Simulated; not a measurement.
**Two states of NiF₂**

```
Ni F
1.0
     4.72051    0.00000    0.00000
     0.00000    4.72051    0.00000
     0.00000    0.00000    3.10304
Ni F
2 4
Direct
  0.00000 0.00000 0.00000
  0.50000 0.50000 0.50000
  0.30400 0.30400 0.00000
  0.69600 0.69600 0.00000
  0.80400 0.19600 0.50000
  0.19600 0.80400 0.50000
```

Single point with PBEsol. Cutoff 420 eV, PAW datasets, 5×5×8 Γ-centred k mesh, gaussian filling (width 0.0179 eV).

State A: Ni1 up, Ni2 up (collinear spin). State B: Ni1 up, Ni2 down (collinear spin).

Problem. Compare the two self-consistent states.

Solution. State B is lower by 21.3 meV an atom at zero smearing.

```csv
state,free energy (meV/atom),largest moment in a small sphere (μB),net moment (μB/cell),gap on mesh (eV),pressure (GPa),largest force (eV/Å)
A,21.3,1.67,4.00,0.47,-5.7,0.08
B,0.0,1.59,0.00,1.10,-6.4,0.04
```

Origin: a known structure type with other elements, at an estimated volume, so it need not be a known compound. Caveats: gaps of Fe, Co and Ni magnets come out low on these datasets; an odd or shifted mesh can miss the band edges, so this level's true gap may be smaller.

Run times: of two timed runs behind this (inputs of 6 atoms), the shorter needed 38 s of wall time and the longer 50 s, on one thread (processor not recorded). The program was a development build.
